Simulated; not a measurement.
Input of a run:

Contents of input.yaml:

```yaml
crystal:
  lattice:
    - [0.0, 2.07968, 2.07968]
    - [2.07968, 0.0, 2.07968]
    - [2.07968, 2.07968, 0.0]
  atoms:
    - { symbol: Cr, position: [0.5, 0.5, 0.5], spin: 3.8 }
    - { symbol: B, position: [0.0, 0.0, 0.0] }
hamiltonian:
  xc: pbe
  pseudopotentials: { kind: paw }
magnetization:
  spin_polarized: true
  initial_magnetization: 3.8
  spin_locking: { lock_magnetization: hard }
kpoints:
  mp_grid: { grid: [9, 9, 9] }
scf:
  occupations: { method: fermi_dirac, width: 0.05 }
  lower_state_search: "off"
output:
  forces: true
  stress: true
  eigenvalues: true
```

Potentials or basis: built-in PAW.

Run with:

```console
$ dft run input.yaml --threads 2 --pin off --max-ram 5632MiB --backend cpu --events-out ev --progress --plain --runs-dir out
```

(1) Predict the pressure.

## Answers

(1) 66.3 GPa.

Caveat: the pressure on the cell as given is tens of GPa; the total moment is fixed, so each spin has its own Fermi level; a cell with one magnetic atom can't hold antiferromagnetic order, which such compounds often take; the thresholds are loose for stress.

The PBE single point behind this (2 atoms in its input) needed 1.1 s (wall time) on 2 threads of Arm Neoverse V1, with a peak memory of 0.24 GiB. The host was shared, and the program was a development build.
